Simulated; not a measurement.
## NbH$_{2}$: phonons across the zone

All numbers below come from DFT PBE, scalar-relativistic, plane waves, PAW. Plane waves to 420 eV; Γ-centred k mesh 16×16×16; Gaussian smearing of 0.10 eV. No spin polarisation. Phonons by linear response, acoustic sum rule imposed.

Relaxed structure:
```yaml
crystal:
  lattice:
    - [0.00000, 2.27992, 2.27992]
    - [2.27992, 0.00000, 2.27992]
    - [2.27992, 2.27992, 0.00000]
  atoms:
    - { symbol: Nb, position: [0.00000, 0.00000, 0.00000] }
    - { symbol: H, position: [0.25000, 0.25000, 0.25000] }
    - { symbol: H, position: [0.75000, 0.75000, 0.75000] }
```

The cell has the fluorite type, in a space group that the part of the Crystallography Open Database at hand lists for this formula; it was reached from a generator's guess. In a metal, frequencies and elastic constants depend on the k mesh and the smearing, soft modes and shear constants most.

Force constants from linear response on a 4×4×4 q mesh.

**Question.** Is the structure dynamically stable on the q mesh?

**Answer.** Yes, on this mesh: no mode is imaginary.

**Question.** Give the frequencies (cm⁻¹) at the zone-boundary points of high symmetry (interpolated where a point lies off the q mesh).

**Answer.**
```
point                  q                                frequencies
    X  0.500 0.000 0.500  165 165 217 1142 1219 1219 1258 1258 1338
    U  0.625 0.250 0.625  162 178 195 1152 1204 1219 1220 1262 1356
    K  0.375 0.375 0.750  162 178 195 1152 1204 1219 1220 1262 1356
    L  0.500 0.500 0.500  140 140 194 1134 1134 1238 1266 1266 1274
    W  0.500 0.250 0.750  154 193 193 1133 1209 1236 1236 1247 1366
```

The PBE phonon run behind this took 4 min (wall time) on 3 threads of AMD EPYC 7R43 (Zen 3), with a peak memory of 2.7 GiB. Command: `dft run input.yaml --threads 3 --pin off --max-ram 7680MiB --backend cpu --events-out ev --progress --plain --runs-dir out`. The host was shared, and the program was a development build.
